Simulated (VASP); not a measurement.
# GaN: convergence, deformation potentials

GaN, F-43m (no. 216), 2 atoms in the cell. LDA, deformation potentials by finite strains; PAW potentials Ga_d, N (LDA set). VASP 6.6.1.

Wanted: gap deformation potential per relative change of volume within 0.05 eV; valence deformation potential b within 0.03 eV.

Strains: hydrostatic, tetragonal.

The series start from Step (strain, or relative change of volume): 0.01; Cutoff ENCUT (eV): 520; Mesh of the SCF: 9x9x9; SCF threshold EDIFF (eV): 1e-8; PREC: Accurate. Each series keeps the choices made before it, and each single choice may use up half of a tolerance. Times cover all steps of a run.

## Step (strain, or relative change of volume)

| Step (strain, or relative change of volume) | Gap deformation potential per relative change of volume (eV) | Valence deformation potential b (eV) | Time (s) |
|---|---|---|---|
| 0.04 | -6.492 | -1.601 | 200 |
| 0.02 | -6.495 | -1.598 | 201 |
| 0.01 | -6.490 | -1.595 | 200 |
| 0.005 (reference) | -6.500 | -1.593 | 201 |

Chosen: 0.04, the loosest value from which every tighter one stays within half of the tolerance.

## Cutoff ENCUT (eV)

| Cutoff ENCUT (eV) | Gap deformation potential per relative change of volume (eV) | Valence deformation potential b (eV) | Time (s) |
|---|---|---|---|
| 280 | -7.230 | -1.335 | 188 |
| 340 | -6.383 | -1.568 | 193 |
| 400 | -6.519 | -1.620 | 196 |
| 520 | -6.492 | -1.601 | 200 |
| 640 (reference) | -6.488 | -1.602 | 216 |

Chosen: 520.

## Mesh of the SCF

| Mesh of the SCF | Gap deformation potential per relative change of volume (eV) | Valence deformation potential b (eV) | Time (s) |
|---|---|---|---|
| 3x3x3 | -6.541 | -1.617 | 178 |
| 5x5x5 | -6.501 | -1.605 | 182 |
| 6x6x6 | -6.495 | -1.602 | 186 |
| 9x9x9 | -6.492 | -1.601 | 200 |
| 11x11x11 (reference) | -6.491 | -1.601 | 217 |

Chosen: 5x5x5.

## SCF threshold EDIFF (eV)

| SCF threshold EDIFF (eV) | Gap deformation potential per relative change of volume (eV) | Valence deformation potential b (eV) | Time (s) |
|---|---|---|---|
| 0.0001 | -6.501 | -1.605 | 180 |
| 1e-5 | -6.500 | -1.605 | 181 |
| 1e-6 | -6.500 | -1.604 | 181 |
| 1e-8 (reference) | -6.501 | -1.605 | 182 |

Chosen: 0.0001.

## PREC

| PREC | Gap deformation potential per relative change of volume (eV) | Valence deformation potential b (eV) | Time (s) |
|---|---|---|---|
| Accurate | -6.501 | -1.605 | 180 |
| Normal | -6.501 | -1.605 | 178 |

Chosen: Accurate; no other choice that stays within half of the tolerance saves 30 % of the time.

## All choices together

| Input | Gap deformation potential per relative change of volume (eV) | Valence deformation potential b (eV) | Time (s) |
|---|---|---|---|
| default ENCUT, PREC, EDIFF and LASPH (naive) | -6.603 | -1.561 | 182 |
| chosen settings | -6.501 | -1.605 | 180 |
| reference settings throughout | -6.500 | -1.597 | 241 |

The tolerance is met.

## The input

INCAR.step1:
```
PREC = Accurate
ENCUT = 520
EDIFF = 1E-8
LREAL = F
LASPH = T
LWAVE = F
LCHARG = F
ALGO = Normal
NELM = 100
ISMEAR = 0
SIGMA = 0.01
EFERMI = MIDGAP
GGA = CA
IBRION = 2
ISIF = 3
NSW = 60
EDIFFG = -0.001
```

INCAR.step2, as INCAR.step1 but for:
```
- IBRION = 2
- ISIF = 3
- NSW = 60
- EDIFFG = -0.001
+ ISYM = 0
+ NBANDS = 17
```

INCAR.step3, as INCAR.step2 but for:
```
- EDIFF = 1E-8
- ISYM = 0
+ EDIFF = 1E-4
+ ICORELEVEL = 1
```

KPOINTS.step1:
```
k-points
0
Gamma
  11 11 11
```

KPOINTS.step2:
```
k-points
0
Gamma
  14 14 14
```

KPOINTS.step3:
```
Automatic mesh
0
Gamma
  5 5 5
  0 0 0
```

KPOINTS_OPT:
```
Gamma, valence top, conduction bottom
3
Reciprocal
 0.0000000000  0.0000000000  0.0000000000 1
 0.0000000000  0.0000000000  0.0000000000 1
 0.0000000000  0.0000000000  0.0000000000 1
```

POSCAR.step1:
```
GaN
1.0
    0.0000000000      2.2535006075      2.2535006075
    2.2535006075      0.0000000000      2.2535006075
    2.2535006075      2.2535006075      0.0000000000
Ga N
1 1
Direct
    0.0000000000      0.0000000000      0.0000000000
    0.2500000000      0.2500000000      0.2500000000
```

POSCAR.step2:
```
Ga N
 1.0000000000000000
     0.0000000000000000    2.2319210647646224    2.2319210647646224
     2.2319210647646224    0.0000000000000000    2.2319210647646224
     2.2319210647646224    2.2319210647646224    0.0000000000000000
 Ga  N
   1   1
Direct
  0.0000000000000000  0.0000000000000000 -0.0000000000000000
  0.2500000000000000  0.2500000000000000  0.2500000000000000
```

POSCAR.step3:
```
Ga N
 1.0000000000000000
     0.0000000000000000    2.2023596314027034    2.2023596314027034
     2.2023596314027034    0.0000000000000000    2.2023596314027034
     2.2023596314027034    2.2023596314027034    0.0000000000000000
 Ga  N
   1   1
Direct
  0.0000000000000000  0.0000000000000000 -0.0000000000000000
  0.2500000000000000  0.2500000000000000  0.2500000000000000
```

POSCAR.step4:
```
Ga N
 1.0000000000000000
     0.0000000000000000    2.2618792899719558    2.2618792899719558
     2.2618792899719558    0.0000000000000000    2.2618792899719558
     2.2618792899719558    2.2618792899719558    0.0000000000000000
 Ga  N
   1   1
Direct
  0.0000000000000000  0.0000000000000000 -0.0000000000000000
  0.2500000000000000  0.2500000000000000  0.2500000000000000
```

POSCAR.step5:
```
Ga N
 1.0000000000000000
     0.0000000000000000    2.2616800122948177    2.1724031697042325
     2.2616800122948177    0.0000000000000000    2.1724031697042325
     2.2616800122948177    2.2616800122948177    0.0000000000000000
 Ga  N
   1   1
Direct
  0.0000000000000000  0.0000000000000000 -0.0000000000000000
  0.2500000000000000  0.2500000000000000  0.2500000000000000
```

POSCAR.step6:
```
Ga N
 1.0000000000000000
     0.0000000000000000    2.2021621172344275    2.2914389598250122
     2.2021621172344275    0.0000000000000000    2.2914389598250122
     2.2021621172344275    2.2021621172344275    0.0000000000000000
 Ga  N
   1   1
Direct
  0.0000000000000000 -0.0000000000000000  0.0000000000000000
  0.2500000000000000  0.2500000000000000  0.2500000000000000
```

Commands (each step's output is kept before the next begins):
```
cat potpaw_LDA.64/Ga_d/POTCAR potpaw_LDA.64/N/POTCAR > POTCAR
cp INCAR.step1 INCAR
cp KPOINTS.step1 KPOINTS
cp POSCAR.step1 POSCAR
mpirun -np 2 vasp_std > vasp.out
cp CONTCAR POSCAR
cp INCAR.step2 INCAR
cp KPOINTS.step2 KPOINTS
cp POSCAR.step2 POSCAR
mpirun -np 2 vasp_std > vasp.out
cp INCAR.step3 INCAR
cp KPOINTS.step3 KPOINTS
cp POSCAR.step3 POSCAR
mpirun -np 2 vasp_std > vasp.out
cp POSCAR.step4 POSCAR
mpirun -np 2 vasp_std > vasp.out
cp POSCAR.step5 POSCAR
mpirun -np 2 vasp_std > vasp.out
cp POSCAR.step6 POSCAR
mpirun -np 2 vasp_std > vasp.out
```

Limits: Shifts of single edges take the deepest core levels as the reference, which a strain moves a little too.

The chosen input took VASP 6.6.1 180 s on 2 cores (AMD EPYC 9R45 (Zen 5)), a shared host.

## An input that fails: strain step below the numerical noise

It runs to its end, but against the unchanged starting input it is off by 1.010 eV in the gap deformation potential per relative change of volume, 0.072 eV in the valence deformation potential b.

Step (strain; for the hydrostatic kind the relative change of volume): 0.01 becomes 2e-5.

Changes against the starting input:
```
(POSCAR.step3)
-     0.0000000000000000    2.2244937136777274    2.2244937136777274
-     2.2244937136777274    0.0000000000000000    2.2244937136777274
-     2.2244937136777274    2.2244937136777274    0.0000000000000000
+     0.0000000000000000    2.2319061853404554    2.2319061853404554
+     2.2319061853404554    0.0000000000000000    2.2319061853404554
+     2.2319061853404554    2.2319061853404554    0.0000000000000000
(POSCAR.step4)
-     0.0000000000000000    2.2393732149974213    2.2393732149974213
-     2.2393732149974213    0.0000000000000000    2.2393732149974213
-     2.2393732149974213    2.2393732149974213    0.0000000000000000
+     0.0000000000000000    2.2319359442879860    2.2319359442879860
+     2.2319359442879860    0.0000000000000000    2.2319359442879860
+     2.2319359442879860    2.2319359442879860    0.0000000000000000
-  0.2500000000000001  0.2500000000000001  0.2499999999999999
+  0.2500000000000000  0.2500000000000000  0.2500000000000000
(POSCAR.step5)
-     0.0000000000000000    2.2393608016471713    2.2170415909995249
-     2.2393608016471713    0.0000000000000000    2.2170415909995249
-     2.2393608016471713    2.2393608016471713    0.0000000000000000
+     0.0000000000000000    2.2319359442383875    2.2318913058170922
+     2.2319359442383875    0.0000000000000000    2.2318913058170922
+     2.2319359442383875    2.2319359442383875    0.0000000000000000
-  0.2500000000000000  0.2500000000000000  0.2500000000000000
+  0.2500000000000001  0.2500000000000001  0.2500000000000000
(POSCAR.step6)
-     0.0000000000000000    2.2244813278820739    2.2468005385297198
-     2.2244813278820739    0.0000000000000000    2.2468005385297198
-     2.2244813278820739    2.2244813278820739    0.0000000000000000
+     0.0000000000000000    2.2319061852908573    2.2319508237121526
+     2.2319061852908573    0.0000000000000000    2.2319508237121526
+     2.2319061852908573    2.2319061852908573    0.0000000000000000
-  0.2499999999999999  0.2500000000000001  0.2500000000000000
+  0.2500000000000000  0.2500000000000000  0.2500000000000000
```
